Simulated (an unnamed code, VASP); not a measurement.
# AlO: VASP beside the unnamed code

INCAR

```
SYSTEM = AlO
  PREC = Accurate
  ENCUT = 520
  EDIFF = 1E-6
  ISMEAR = 0
  SIGMA = 0.0941
  LREAL = .False.
  LASPH = .True.
  NELM = 150
  ALGO = Normal
  ISIF = 2
  LWAVE = .False.
  LCHARG = .False.
  MAGMOM = 0 0 0 0 0 0
  LORBIT = 11
  LSORBIT = .True.
  GGA_COMPAT = .False.
  LORBMOM = .True.
  GGA = PS
  NBANDS = 21
```

KPOINTS

```
Automatic mesh
0
Gamma
  6 6 6
  0 0 0
```

The input POSCAR:

```
AlO
1.0
    2.8114940000      0.0000000000      0.0000000000
    0.0000000000      2.8114940000      0.0000000000
    0.0000000000      0.0000000000      2.8114940000
Al O
1 1
Direct
    0.5000000000      0.5000000000      0.5000000000
    0.0000000000      0.0000000000      0.0000000000
```

Input for the unnamed code:

```yaml
crystal:
  lattice:
    - [2.811494, 0.0, 0.0]
    - [0.0, 2.811494, 0.0]
    - [0.0, 0.0, 2.811494]
  atoms:
    - { symbol: Al, position: [0.5, 0.5, 0.5] }
    - { symbol: O, position: [0.0, 0.0, 0.0] }
  symmetry: { tolerance: 0.0003 }
kpoints:
  mp_grid: { grid: [6, 6, 6], shift: [0, 0, 0] }
magnetization:
  noncollinear: true
  spin_orbit: true
scf:
  occupations: { method: gaussian, width: 0.0941 }
hamiltonian:
  pseudopotentials: { kind: paw_fr }
  xc: pbesol
basis:
  ecutwfc: 420
output:
  forces: true
  stress: true
  eigenvalues: true
```

The cell was built by a generator and needn't be a form met in nature.

Alike in both runs: task single point; functional PBEsol; k mesh 6 × 6 × 6; occupations gaussian, width 0.0941 eV; non-collinear spin, spin-orbit coupling.

```csv
,VASP,unnamed code
version,VASP 6.6.1,unnamed code
potentials or method,"VASP PAW PBE potentials, release 64 (Al, O)",PAW plane waves
plane-wave cutoff (eV),520,420
valence electrons in the cell,9,9
```

```csv
,VASP,unnamed code,unnamed code less VASP
gap on the k mesh at the Fermi level (eV),none,none,-
pressure (GPa),-9.3,-9.3,0.00
net moment per atom (μB),0.00,0.00,0.000
```

A gap of «none» marks a metal or a gap that the smearing closes.

Caveats: the k mesh is coarse (spacing up to 0.37 Å⁻¹), so the values aren't converged; the PAW data sets were made with another functional, which shifts forces and pressure a little (VASP).

How long it took:

|  | VASP | unnamed code |
| --- | --- | --- |
| wall time | not given | 1.4 s |
| run on | 1 core | 1 thread |
| processor | Intel Xeon Platinum 8559C (Emerald Rapids) | Arm Neoverse V1 |
| launch command | `mpirun -np 1 vasp_ncl > vasp.out` | `dft run input.yaml --threads 1 --pin off --max-ram 2560MiB --backend cpu --events-out ev --progress --plain --runs-dir out` |

Each run was timed once on a host shared with other jobs, which can slow it. A time includes anything else that the run computed. The unnamed code was a development build. These times show the scale of the cost.
